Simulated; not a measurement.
**Two states of MgCrF₆**

```
CELL_PARAMETERS angstrom
5.13322 -0.02371 0.01824
-2.58714 4.33364 0.03829
0.02938 -2.83407 4.41283
ATOMIC_POSITIONS crystal
Cr 0.03585 0.06993 0.03494
F 0.24980 0.91026 0.78116
F 0.84218 0.10323 0.77475
F 0.68561 0.47887 0.78856
F 0.75933 0.12160 0.20358
F 0.09716 0.83382 0.19834
F 0.33358 0.48986 0.27371
Mg 0.47824 0.99111 0.46560
```

Single point with r2SCAN. Cutoff 500 eV, PAW datasets, 4×5×4 (shifted by 0, 0.5, 0 steps) k mesh, fermi-dirac filling (width 0.1 eV).

State A: no moments (no spin polarisation). State B: Cr1 up (collinear spin).

Question: Which state is lower, and how do they differ?

Answer: State B is lower by 200.0 meV an atom at zero smearing; in free energy at this smearing B lies -180.3 meV an atom from A.

| state | free energy (meV/atom) | largest moment in a small sphere (μB) | net moment (μB/cell) | gap on mesh (eV) | pressure (GPa) | largest force (eV/Å) |
| --- | --- | --- | --- | --- | --- | --- |
| A | 180.3 | 0.00 | 0.00 | 0.05 (under the smearing) | 3.7 | 8.44 |
| B | 0.0 | 1.48 | 2.00 | 0.59 | 4.3 | 8.66 |

Origin: a strained cell with displaced atoms, so it need not be a known compound. Caveats: an odd or shifted mesh can miss the band edges, so this level's true gap may be smaller; atoms or cell far from equilibrium; the Fermi level lies in a narrow band between gaps, which spin or distortion may split; the k mesh is coarse if the cell is a metal.

Of two timed runs behind this (inputs of 8 atoms), the shorter needed 69 s of wall time and the longer 4.8 min, on one thread (processor not recorded). The program was a development build.
